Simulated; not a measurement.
Level of theory: DFT PBE, scalar-relativistic, plane waves, PAW. Settings: cutoff 420 eV, Γ-centred meshes spaced at most about 0.3 Å⁻¹, and about 0.25 Å⁻¹ or finer for metals (2π included), Gaussian smearing. No spin polarisation in the final relaxations.

These are static total energies at zero pressure.

Two forms of Al3In2Sb5 were relaxed alike.

A.

```
CELL_PARAMETERS angstrom
5.65507 0.00000 0.00000
0.00000 15.53538 0.00000
0.00000 0.00000 3.06687
ATOMIC_POSITIONS crystal
Al 0.00000 0.15482 0.40905
Al 0.00000 0.00000 0.86615
Al 0.00000 0.84518 0.40905
In 0.00000 0.67268 0.94613
In 0.00000 0.32732 0.94613
Sb 0.50000 0.59566 0.07243
Sb 0.50000 0.40434 0.07243
Sb 0.50000 0.19157 0.24171
Sb 0.50000 0.00000 0.04522
Sb 0.50000 0.80843 0.24171
```

B.

```
CELL_PARAMETERS angstrom
2.99941 0.00000 0.00000
0.00000 4.93101 0.00000
0.00000 0.00000 17.85965
ATOMIC_POSITIONS crystal
Al 0.00000 0.00000 0.00000
Al 0.00000 0.00000 0.18415
Al 0.00000 0.00000 0.81585
In 0.00000 0.00000 0.39054
In 0.00000 0.00000 0.60946
Sb 0.00000 0.50000 0.09191
Sb 0.00000 0.50000 0.27266
Sb 0.00000 0.50000 0.50000
Sb 0.00000 0.50000 0.72734
Sb 0.00000 0.50000 0.90809
```

Problem. Which would you expect to be lower, and how large is the difference?

Solution. A is lower, by 73 meV/atom. A has space group Pmm2 (No. 25), 26.9 Å³/atom and no gap on its mesh; B has space group Pmmm (No. 47), 26.4 Å³/atom and no gap. Counting Sb atoms around Al and In (those within 1.25 times the shortest such distance or 1.15 times the sum of covalent radii, 1.27 where that leaves under three; a plus sign parts nearer from farther groups), A has Al 2, In 2+2 and B has Al 4, In 4. A and B both hold Sb–Sb chains. Even the lower one lies +0.09 eV/atom against the reference forms of the elements (uncorrected), so neither is stable at this level. Both come from invented guesses.

Spin–orbit coupling, which can matter for Sb, is left out. Cells relaxed within their symmetry can be saddle points.

A wins by 73 meV/atom even though its Al has fewer Sb neighbours, so counting Al–Sb contacts does not predict the order. The coordinates suggest why. In B the four Sb around each Al or In lie in one plane, not at the corners of a tetrahedron, and the flat sheets stack with each atom directly over its own kind, only 2.99941 Å away. That geometry is poorly suited to sp³ bonding. A instead separates into metal layers and Sb layers, where Al–Al, Al–In and Sb–Sb contacts within the layers probably repay the lost heteropolar bonds.

Both forms are at odds with the familiar chemistry of AlSb and InSb, tetrahedral semiconductors that form exothermically from the elements. The likely cause is the choice of starting structures, since extensive like-atom bonding replaces the III–V network that would fill bonding states and leave antibonding ones empty. The result therefore ranks two unfavourable arrangements, and says nothing against a mixed zinc-blende-type crystal of this composition.

Run times: of two of the runs behind this (PBE cell relaxation; inputs of 10 atoms), the shorter took 32 min of wall time and the longer 41 min, on one thread of Intel Xeon at 2.5 GHz (Skylake/Cascade Lake). Launch command: `dft run input.yaml --threads 1 --pin off --max-ram 2560MiB --backend cpu --events-out ev --progress --plain --runs-dir out`. The hosts were shared, and the program was a development build.
